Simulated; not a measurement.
## delafossite-structured AgRhO2

Level of theory: DFT, PBEsol, scalar-relativistic, no spin polarisation; plane waves to 420 eV with PAW datasets, 12×12×12 k-mesh, Gaussian smearing of 0.05 eV. The datasets are the program's generated set soft_2.

```
CELL_PARAMETERS angstrom
1.52674 0.88146 6.19208
-1.52674 0.88146 6.19208
0.00000 -1.76292 6.19208
ATOMIC_POSITIONS crystal
Ag 0.00000 0.00000 0.00000
Rh 0.50000 0.50000 0.50000
O 0.11277 0.11277 0.11277
O 0.88723 0.88723 0.88723
```

The start was a prototype's sites filled with these elements, not a measured cell.

Cell and atoms are those of this level's equilibrium.

Path: Γ–T–H2 | H0–L–Γ–S0 | S2–F–Γ, with Γ = (0.000, 0.000, 0.000), T = (0.500, 0.500, 0.500), H2 = (0.820, 0.180, 0.500), H0 = (0.500, -0.180, 0.180), L = (0.500, 0.000, 0.000), S0 = (0.340, -0.340, 0.000), S2 = (0.660, 0.000, 0.340), F = (0.500, 0.000, 0.500) in reciprocal vectors of the calculation's cell.

Task: Is it a metal or an insulator, and if it has a gap, where are the band edges on this path?

Result: An insulator with a gap of 0.49 eV on the path, the valence band topping between S2 and F and the conduction band bottoming between F and Γ; the smallest direct gap is 0.79 eV.

Bands as a text map, energy in eV from the Fermi level (dashes), each leg drawn with the same width:
```
  4.86 |   *     *                            ***              
  4.57 |    *         ** *                                     
  4.29 |     *                                   *             
  4.00 |      * *         *                                    
  3.71 |       *                             *    *            
  3.43 |             *     *                                   
  3.14 |          ***                              *     *     
  2.86 |****     *          *         ***  **       *   * *  **
  2.57 |    *****            *********   **          ********* 
  2.29 |         **         *****    *   *         ****     *  
  2.00 |       *   ******************     * ************       
  1.71 |     ** *                *         * *                 
  1.43 |   **                     ****   **                 *  
  1.14 |***      *  *                 ***  **                **
  0.86 |          **                                    *  *   
  0.57 |                                                  *    
  0.29 |                                                 *     
  0.00 |-------------------------------------------------------
 -0.29 |     ******  *****                    *******          
 -0.57 |    *      ** *************         ******   ******    
 -0.86 |   *        **      ********      ***     **********   
 -1.14 |***       ***               ******** *      ****** ****
 -1.43 |         *   *       *********   **      ***      ***  
 -1.71 |        *     *********      *        ***            * 
 -2.00 |********    *     **   **     ***                     *
 -2.29 |       *   * *****       *           *******           
 -2.57 |    *** *                           *       ******     
 -2.86 |  **    *             *** *                    *       
        Γ      T      HH       L       Γ       SS      F      Γ
```

Within 0.6 eV of the edges the projected states are 71 % Rh 4d at the top of the valence band and 42 % Rh 4d at the bottom of the conduction band. The conduction edge mixes several shells, so no single label fits the gap.

It took about 120 core-seconds on a shared host.
